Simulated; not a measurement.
# Y started on a Ga site in spinel ZnGa2O4, 56 atoms, charge 0 (first site at 0.500, 0.500, 0.500 in fractions of the cell)

All numbers come from an electronic-structure code (PAW, plane waves, no spin–orbit coupling) at the single k point (¼, ¼, ¼) without its symmetry partners. The atoms were relaxed with PBEsol in a fixed cell; other functionals are single points on those atoms unless said otherwise. The valence top and gap of the host come from its small cell on a dense mesh, with the band extrema sought between the mesh points, lined up by the mean potential, PBEsol gap 2.50 eV, HSE06 gap 4.36 eV.

Relaxed structure:

```cif
data_structure
_symmetry_space_group_name_H-M 'P 1'
_symmetry_Int_Tables_number 1
_cell_length_a 8.3400
_cell_length_b 8.3400
_cell_length_c 8.3400
_cell_angle_alpha 90.000
_cell_angle_beta 90.000
_cell_angle_gamma 90.000
_cell_volume 580.10
loop_
_atom_site_label
_atom_site_type_symbol
_atom_site_fract_x
_atom_site_fract_y
_atom_site_fract_z
_atom_site_occupancy
Zn1 Zn 0.87893 0.37372 0.37385 1
Zn2 Zn 0.37399 0.87874 0.37386 1
Zn3 Zn 0.37387 0.37373 0.87907 1
Zn4 Zn 0.12197 0.12167 0.12196 1
Zn5 Zn 0.87837 0.87808 0.87833 1
Zn6 Zn 0.62638 0.62604 0.12130 1
Zn7 Zn 0.62638 0.12102 0.62637 1
Zn8 Zn 0.12145 0.62625 0.62638 1
Ga1 Ga 0.50025 0.99985 0.00019 1
Ga2 Ga 0.75025 0.24976 0.00001 1
Ga3 Ga 0.75021 0.99999 0.25016 1
Ga4 Ga 0.00023 0.49993 0.00017 1
Ga5 Ga 0.25009 0.75005 0.00008 1
Ga6 Ga 0.00017 0.99985 0.50026 1
Ga7 Ga 0.24425 0.24400 0.49600 1
Ga8 Ga 0.24433 0.49617 0.24424 1
Ga9 Ga 0.49619 0.24413 0.24409 1
Ga10 Ga 0.75603 0.75578 0.50408 1
Ga11 Ga 0.25027 0.99996 0.75021 1
Ga12 Ga 0.75612 0.50391 0.75611 1
Ga13 Ga 0.00007 0.75006 0.25005 1
Ga14 Ga 0.00030 0.24985 0.75019 1
Ga15 Ga 0.50416 0.75587 0.75603 1
O1 O 0.51184 0.00843 0.23552 1
O2 O 0.73719 0.23933 0.23949 1
O3 O 0.51184 0.23534 0.00852 1
O4 O 0.73999 0.01199 0.01225 1
O5 O 0.00856 0.51166 0.23556 1
O6 O 0.23953 0.73702 0.23952 1
O7 O 0.01230 0.73976 0.01227 1
O8 O 0.23564 0.51163 0.00862 1
O9 O 0.01236 0.01201 0.74000 1
O10 O 0.23968 0.23935 0.73706 1
O11 O 0.00869 0.23532 0.51177 1
O12 O 0.23565 0.00838 0.51181 1
O13 O 0.25780 0.25771 0.25770 1
O14 O 0.48229 0.48206 0.23846 1
O15 O 0.48224 0.23802 0.48212 1
O16 O 0.23831 0.48208 0.48215 1
O17 O 0.51809 0.51791 0.76213 1
O18 O 0.74252 0.74226 0.74249 1
O19 O 0.51810 0.76169 0.51802 1
O20 O 0.76196 0.51779 0.51812 1
O21 O 0.76073 0.76059 0.26311 1
O22 O 0.98804 0.98789 0.26045 1
O23 O 0.99165 0.76445 0.48851 1
O24 O 0.76475 0.99147 0.48853 1
O25 O 0.76083 0.26289 0.76066 1
O26 O 0.99179 0.48828 0.76476 1
O27 O 0.98810 0.26014 0.98801 1
O28 O 0.76479 0.48821 0.99170 1
O29 O 0.26322 0.76058 0.76069 1
O30 O 0.48861 0.99146 0.76479 1
O31 O 0.48846 0.76448 0.99177 1
O32 O 0.26047 0.98787 0.98803 1
Y1 Y 0.50012 0.49979 0.50037 1
```

Chemical potentials μ are those of reference phases of the elements at zero temperature by the same functional (the usual solids, diamond for C, grey Sn, and the molecules H2, N2, O2, F2, Cl2, Br2 and S8).

```
functional  E(defect) − E(host) − Σ nμ + q·E_VBM (eV)  monopole (eV)  alignment (eV)  formation energy at E_F = VBM (eV)  moment (μB)            wall time, shared host
    PBEsol                                      -2.63           0.00            0.00                               -2.63  0 (no spin)  12 s on NVIDIA H100 (relaxation)
```

**Question.** Estimate the formation energy and moment that HSE06 gives on these atoms.

**Answer.** -2.78 eV at E_F = VBM, moment 0 (no spin).

HSE06 one-electron levels near the gap (the ten most localised at most), from the host's valence top:

| level (eV) | spin | filling | atoms sharing it | element of the atom with most weight |
| --- | --- | --- | --- | --- |
| -0.17 | both | 2.00 | 33.7 | spread |
| -0.11 | both | 2.00 | 28.7 | spread |
| -0.05 | both | 2.00 | 30.7 | spread |
| -0.05 | both | 2.00 | 32.1 | spread |
| -0.05 | both | 2.00 | 32.3 | spread |
| 0.06 | both | 2.00 | 27.2 | spread |
| 0.06 | both | 2.00 | 27.3 | spread |
| 0.18 | both | 2.00 | 33.1 | spread |
| 0.19 | both | 2.00 | 33.8 | spread |
| 0.19 | both | 2.00 | 33.9 | spread |

All elements are taken at their own reference at once; growth conditions shift these energies, within the limits that competing phases set.

One k point and a cell of this size can leave errors of several tenths of an eV in such numbers.
